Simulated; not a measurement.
Computed with DFT PBE, scalar-relativistic, plane waves, PAW. Settings: cutoff 420 eV, Γ-centred meshes spaced at most about 0.3 Å⁻¹, and about 0.25 Å⁻¹ or finer for metals (2π included), Gaussian smearing. No spin polarisation.

All energies are static (0 K, no zero-point motion).

Question: Order these relaxed structures of In2TeH2 by energy, lowest first, with the energy over the lowest of them.
1.

```
CELL_PARAMETERS angstrom
5.24876 0.00000 0.00000
0.00000 5.24876 0.00000
0.00000 0.00000 4.12507
ATOMIC_POSITIONS crystal
In 0.00000 0.50000 0.00000
In 0.50000 0.00000 0.00000
Te 0.50000 0.50000 0.50000
H 0.50000 0.50000 0.00000
H 0.00000 0.00000 0.50000
```

2.

```
CELL_PARAMETERS angstrom
4.53457 0.00000 0.00000
-2.26728 3.92705 0.00000
0.00000 0.00000 6.07439
ATOMIC_POSITIONS crystal
In 0.33333 0.66667 0.27346
In 0.66667 0.33333 0.72654
Te 0.00000 0.00000 0.00000
H 0.33333 0.66667 0.58621
H 0.66667 0.33333 0.41379
```

3.

```
CELL_PARAMETERS angstrom
-2.26074 2.26074 4.89430
2.26074 -2.26074 4.89430
2.26074 2.26074 -4.89430
ATOMIC_POSITIONS crystal
In 0.75000 0.25000 0.50000
In 0.25000 0.75000 0.50000
Te 0.00000 0.00000 0.00000
H 0.69096 0.69096 0.00000
H 0.30904 0.30904 0.00000
```

Answer: 2 (0 meV/atom), 3 (174 meV/atom), 1 (333 meV/atom). Forms: cell 2 P-3m1; cell 3 I4/mmm; cell 1 P4/mmm. All come from invented guesses. Even the lowest of the cells shown lies +0.18 eV/atom against the elements.

Weakly bound directions are ill-defined at this level, which has no dispersion term (P-3m1), and this can change margins and order among such cells. These runs have no spin–orbit coupling, which can matter for Te. With hydrogen, zero-point motion can shift such differences by 10 meV/atom or more. Cells relaxed within their symmetry can be saddle points. Some candidate types were left out of the draw beforehand, so a known form may be missing.
